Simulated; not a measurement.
Computed with DFT PBE, scalar-relativistic, plane waves, PAW. All cells share a 420 eV cutoff and Γ-centred k meshes spaced at most about 0.3 Å⁻¹ (about 0.25 or finer for metals, 2π included). No spin polarisation.

These are static total energies at zero pressure.

Problem. Which of these relaxed structures of AlGa2Sb3 is the lowest in energy?
A.

```
Al Ga Sb
1.0
     4.38265    0.00000    0.00000
    -2.19132    3.79549    0.00000
     0.00000    0.00000   21.66547
Al Ga Sb
2 4 6
Direct
  0.66667 0.33333 0.83320
  0.33333 0.66667 0.33320
  0.66667 0.33333 0.16677
  0.66667 0.33333 0.50037
  0.33333 0.66667 0.00037
  0.33333 0.66667 0.66677
  0.66667 0.33333 0.29141
  0.66667 0.33333 0.62492
  0.66667 0.33333 0.95822
  0.33333 0.66667 0.12492
  0.33333 0.66667 0.45822
  0.33333 0.66667 0.79141
```

B.

```
Al Ga Sb
1.0
     6.24446    0.00000    0.00000
    -3.12223    5.40786    0.00000
     0.00000    0.00000    5.00272
Al Ga Sb
1 2 3
Cartesian
  0.0000 0.0000 0.0000
  0.0000 3.6052 0.0000
  3.1222 1.8026 0.0000
  3.1222 0.0000 2.5014
  -1.5611 2.7039 2.5014
  1.5611 2.7039 2.5014
```

C.

```
Al Ga Sb
1.0
     5.26027    0.00000    0.00000
    -2.63013    4.55553    0.00000
     0.00000    0.00000    6.10961
Al Ga Sb
1 2 3
Direct
  0.00000 0.00000 0.00000
  0.66667 0.33333 0.24179
  0.66667 0.33333 0.75821
  0.00000 0.00000 0.50000
  0.33333 0.66667 0.00000
  0.33333 0.66667 0.50000
```

D.

```
Al Ga Sb
1.0
     3.32935    1.92220    4.09520
    -3.32935    1.92220    4.09520
     0.00000   -3.84440    4.09520
Al Ga Sb
1 2 3
Direct
  0.50000 0.50000 0.50000
  0.12080 0.12080 0.12080
  0.87920 0.87920 0.87920
  0.50000 0.50000 0.00000
  0.00000 0.50000 0.50000
  0.50000 0.00000 0.50000
```

Solution. A. The next of these, C, lies 287 meV/atom higher. Forms: A P6_3mc; C P-6m2; D R-3m; B P6/mmm. Counting Sb atoms around Al and Ga (those within 1.25 times the shortest such distance or 1.15 times the sum of covalent radii, 1.27 where that leaves under three; a plus sign parts nearer from farther groups; the shortest distance is added where it exceeds 1.18 times the sum of covalent radii): A has Al 4, Ga 4; C has Al 5, Ga 9 from 3.4 Å; D has Al 6, Ga 3+6 from 3.2 Å; B has Al 12 from 4.0 Å, Ga 6 from 3.1 Å. C holds Sb–Sb bonds in all directions (shortest 3.04 Å) (bonds between like non-metal atoms; other contacts aren't counted). All come from invented guesses. Shaken at random and relaxed again, A came back. The lowest form computed isn't among them: it has Al and Ga ordered on zinc blende sites, space group P3m1 (No. 156), 30.1 Å³/atom and lies 11 meV/atom below the best shown.

These runs have no spin–orbit coupling, which can matter for Sb. Cells without such a test can be saddle points. Some types were kept out of the candidates beforehand, so the set may lack a known form.
